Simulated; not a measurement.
Level of theory: DFT, PBEsol, scalar-relativistic, collinear spin; plane waves to 420 eV with PAW datasets, Γ-centred 10×10×10 mesh, 0.05 eV Gaussian smearing; PAW files: the program's generated set soft_2.

The calculation on NaXO2, where X is one element, gave:

| Item | Value |
| --- | --- |
| Space group | R-3m (No. 166) |
| Conventional cell | a = 3.466 Å, b = 3.466 Å, c = 16.483 Å, α = 90.00°, β = 90.00°, γ = 120.00° |
| Volume | 14.29 Å³/atom |
| Band gap | zero (metallic) |
| Density of states at the Fermi level | 1.2 states/(eV·atom) |
| Magnetic state | ferromagnetic (the only order tried) |
| Site spin moments | X 5.98; O -0.12 μB |
| Spin moment of the cell | 6.00 μB |
| f electrons (orthogonalised atomic orbitals) | X 6.42 |
| Formation energy from the elements (0 K, uncorrected) | -2.44 eV/atom |
| Bulk modulus (Birch–Murnaghan) | 73 GPa |
| Pressure derivative B0′ | 4.2 |

Sites: Na on 3b, X on 3a, O on 6c.

Which element is X?
A. Tb
B. Sm
C. Pm
D. Eu

D. X is Eu, so the compound is NaEuO2.

This is a trial structure made by placing the elements on a prototype's sites, so it needn't be the stable form.

Semilocal functionals without a Hubbard U often give a metal, as here, for f-electron compounds that are insulators. Scalar-relativistic only: spin–orbit splittings of the heavy atoms' levels are missing. The run wasn't fully tested for a lower electronic state. Site moments are of spin, integrated over atomic spheres. For an f⁶ shell, the formal count of Eu here, Hund's rules give L = S = 3 and J = 0, a non-magnetic ion. Spin-polarised DFT, with or without U, favours a large spin moment instead, a known failure, so moments and magnetic energies here aren't predictions. Only parallel moments were tried, so the real magnetic order may be another.

Time and hardware: 5 of the runs behind this (inputs of 4 atoms) took 35 to 49 s of wall time each (median 47 s), on 4 threads (processor not recorded). The program was a development build.
